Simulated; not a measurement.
Two states of LiBeCr

```
Cr Li Be
1.0
     3.36077    0.03725    0.00442
     0.03725    3.35138   -0.01605
     0.00733   -0.02662    5.58508
Cr Li Be
2 2 2
Direct
  0.00723 0.50214 0.76825
  0.49831 0.98725 0.20938
  0.01066 0.48557 0.34058
  0.51346 0.97917 0.64796
  0.00764 0.00148 0.00094
  0.48611 0.52271 0.99018
```

Level: PBE; 420 eV; 5×5×3 (shifted by 0.5, 0, 0 steps) mesh; fermi-dirac occupations (width 0.1 eV); the program, fixed geometry.

State A: no moments (no spin polarisation). State B: Cr1 up, Cr2 up (collinear spin).

Task: Compare the two self-consistent states.

Result: State B is lower by 109.5 meV an atom at zero smearing; in free energy at this smearing B lies -97.6 meV an atom from A.

| state | free energy (meV/atom) | largest moment in a small sphere (μB) | net moment (μB/cell) | gap on mesh (eV) | pressure (GPa) | largest force (eV/Å) |
| --- | --- | --- | --- | --- | --- | --- |
| A | 97.6 | 0.00 | 0.00 | metal | 19.0 | 2.22 |
| B | 0.0 | 2.07 | 4.97 | metal | 25.9 | 2.88 |

Origin: a cell with some sites substituted, so it need not be a known compound. Caveats: the k mesh is coarse if the cell is a metal; atoms or cell far from equilibrium.

Of two timed runs behind this (inputs of 6 atoms), the shorter took 6.5 s of wall time and the longer 18 s, on one thread (processor not recorded). The program was a development build.
